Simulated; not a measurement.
**A sheet of Sc2CCl2 under strain**

A free-standing layer, 5 atoms in a cell of 3.355 × 3.355 Å at 120° (terminated MXene, hcp type), 6.05 Å between its outer nuclei, built from a prototype, its stability not tested in these runs. The program: PBE+D3(BJ), PAW, 420 eV, 9×9×1 mesh. It is strained by x per cent equally along both axes, atoms relaxed; y is the tensile stress along x per length. The small cell can't ripple, as a free sheet would under compression.

| x (%) | y (N/m) |
| --- | --- |
| -4.0 | -9.81 |
| -2.0 | -4.51 |
| 0.0 | 0.00 |
| 2.0 | 3.80 |
| 4.0 | 6.98 |
| 7.0 | ? |

Q: Fit y = c1 x + c2 x² to the other rows, give the stiffness, and predict the missing row.

A: Least squares on the rows shown. y = 2.094 x − 0.08846 x². The stiffness C11 + C12 is 100 c1 = 209 N/m, and the parabola would peak at x = 12 %, far outside the rows, so that is no strength. At x = 7.0 the fit asked for gives 10.32 N/m. The run gave 10.76 N/m, so the fit is 0.44 N/m too low, 2.1 % of the span of the series, against an rms of 0.03 N/m on the fitted rows. The row lies outside the fitted range. With a term in x³ added, a fit to the same known rows predicts 10.77 N/m, so most of the miss is curvature that the known rows already hold.

Wall times with 5 atoms in the input, where recorded: PBE+D3(BJ) cell relaxation, 26 s; PBE+D3(BJ) relaxation (5 runs), 39 s to 1.9 min each. They ran on one thread (processor not recorded). This isn't a like-for-like benchmark. The program was a development build.
